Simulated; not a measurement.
ZrS2 built on the rutile prototype at its r2SCAN geometry, run in a PAW code at 2 levels of theory. No magnetic order. The prototype was imposed, so other structures may be more stable.

The LDA input:
```yaml
crystal:
  lattice:
    - [6.1124340005, 0.0, 0.0]
    - [0.0, 6.1124340005, 0.0]
    - [0.0, 0.0, 3.7421733212]
  atoms:
    - { symbol: Zr, position: [0.0, 0.0, 0.0] }
    - { symbol: Zr, position: [0.5, 0.5, 0.5] }
    - { symbol: S, position: [0.3024680367, 0.3024680367, 0.0] }
    - { symbol: S, position: [0.1975319633, 0.8024680367, 0.5] }
    - { symbol: S, position: [0.8024680367, 0.1975319633, 0.5] }
    - { symbol: S, position: [0.6975319633, 0.6975319633, 0.0] }
kpoints:
  mp_grid: { grid: [4, 4, 8] }
  band_path:
    path:
      - [0.0, 0.0, 0.0]
      - [0.0, 0.5, 0.0]
      - [0.5, 0.5, 0.0]
      - [0.0, 0.0, 0.5]
      - [0.0, 0.5, 0.5]
      - [0.5, 0.5, 0.5]
      - [-0.078125, -0.078125, 0.0]
    npoints: 1
hamiltonian:
  xc: lda
scf:
  occupations: { method: fixed }
  n_extra_bands: 5
output:
  forces: true
  stress: true
  eigenvalues: true
  write_density: true
  write_potential: true
  elf: true
  volumetric_format: npy
```

Main results, then, where recorded, the levels near the gap in eV from the Fermi energy (columns number the bands from 0), one row a point of the path (Γ, X, M, Z, R, A, M–Γ (0.84)):
```
Crystal: 6 atoms, lattice volume = 139.815 Å³
Symmetry: 16 space group operations
Space group: P42/mnm (ITA 136)
```
```
Basis set: ecut = 420 eV, 2745 PW (Γ)
Bands: 29, of which v1, the nominal top of the filled ones, is band 24 counted from 1 (23 counted from 0)
k-points: 30 of 128
Free energy (F): -11641.796380 eV
Fermi energy:    6.772115 eV
--- Forces (eV/Å), atoms counted from 1 ---
  atom   1  Zr      0.00000      0.00000      0.00000
  atom   2  Zr      0.00000      0.00000      0.00000
  atom   3  S       0.05184      0.05184      0.00000
  atom   4  S     -0.05184      0.05184      0.00000
  atom   5  S       0.05184    -0.05184      0.00000
  atom   6  S     -0.05184    -0.05184      0.00000
--- Stress (GPa, compression-positive) ---
       -4.056297       0.000000       0.000000
        0.000000      -4.056297       0.000000
        0.000000       0.000000      -5.645069
  P = ⅓ Tr σ = -4.5859 GPa (-45.859 kbar)
```
```tsv
band_20	band_21	band_22	band_23	band_24	band_25	band_26
-0.375	-0.294	-0.294	0.000	0.369	0.565	1.453
-1.266	-1.266	-0.647	-0.647	1.107	1.107	2.098
-1.052	-1.052	-0.987	-0.987	0.463	0.463	1.481
-2.003	-2.003	-1.459	-1.459	2.049	2.049	2.519
-2.000	-2.000	-0.902	-0.902	0.707	0.707	2.602
-1.150	-1.150	-0.674	-0.674	1.541	1.541	1.983
-0.577	-0.462	-0.451	0.029	0.446	0.705	1.455
```

With LDA the valence top lies at M–Γ (0.84 of the way from M) and the conduction bottom at Γ, 0.34 eV higher; the smallest vertical gap, at Γ, is 0.37 eV.

PBE+SOC. Against the first input these blocks differ (the band path and keys that only write files left aside):
```yaml
hamiltonian:
  xc: pbe
scf:
  occupations: { method: fermi_dirac, width: 0.02 }
  n_extra_bands: 10
magnetization:
  noncollinear: true
  spin_orbit: true
```

```
Basis set: ecut = 420 eV, 2745 PW (Γ)
Bands: 58, of which v1, the nominal top of the filled ones, is band 48 counted from 1 (47 counted from 0)
k-points: 30 of 128
Free energy (F): -11986.341408 eV
Fermi energy:    7.253175 eV
--- Forces (eV/Å), atoms counted from 1 ---
  atom   1  Zr      0.00000      0.00000      0.00000
  atom   2  Zr      0.00000      0.00000      0.00000
  atom   3  S     -0.01688    -0.01688      0.00000
  atom   4  S       0.01688    -0.01688      0.00000
  atom   5  S     -0.01688      0.01688      0.00000
  atom   6  S       0.01688      0.01688      0.00000
--- Stress (GPa, compression-positive) ---
        0.735908       0.000000       0.000000
        0.000000       0.735908       0.000000
        0.000000       0.000000       0.047044
  P = ⅓ Tr σ = 0.5063 GPa (5.063 kbar)
```
```tsv
band_40	band_41	band_42	band_43	band_44	band_45	band_46	band_47	band_48	band_49	band_50	band_51	band_52	band_53
-0.688	-0.688	-0.561	-0.561	-0.524	-0.524	-0.250	-0.250	0.234	0.234	0.402	0.402	1.270	1.270
-1.517	-1.517	-1.517	-1.517	-0.895	-0.895	-0.895	-0.895	0.952	0.952	0.952	0.952	1.920	1.920
-1.333	-1.333	-1.333	-1.333	-1.223	-1.223	-1.223	-1.223	0.307	0.307	0.307	0.307	1.316	1.316
-2.193	-2.193	-2.193	-2.193	-1.703	-1.703	-1.703	-1.703	1.865	1.865	1.865	1.865	2.343	2.343
-2.223	-2.223	-2.213	-2.213	-1.162	-1.162	-1.138	-1.138	0.561	0.561	0.578	0.578	2.420	2.420
-1.388	-1.388	-1.388	-1.388	-0.931	-0.931	-0.931	-0.931	1.381	1.381	1.381	1.381	1.823	1.823
-0.850	-0.850	-0.738	-0.738	-0.681	-0.681	-0.229	-0.229	0.303	0.303	0.543	0.543	1.287	1.287
```

With PBE+SOC the valence top lies at M–Γ (0.84 of the way from M) and the conduction bottom at Γ, 0.46 eV higher; the smallest vertical gap, at Γ, is 0.48 eV. The mean pressure at these positions is +0.51 GPa, compression counted positive.

Totals of different functionals, or with and without spin-orbit coupling, can't be compared.

Only the levels marked +SOC include spin-orbit coupling.

Cost: 5 timed runs behind this (inputs of 6 atoms) took 3.3 to 23 s of wall time each (median 19 s), on 2 threads of AMD EPYC 7R13 (Zen 3), plus one NVIDIA H100 GPU for one of the runs. Among them: LDA single point, 3.3 s on 2 threads; PBE band structure, 6 s on 2 threads; PBE relaxation, 19 s on 2 threads; r2SCAN relaxation, 21 s on 2 threads. This isn't a like-for-like benchmark. The hosts were shared, so the times are rough. The program was a development build.
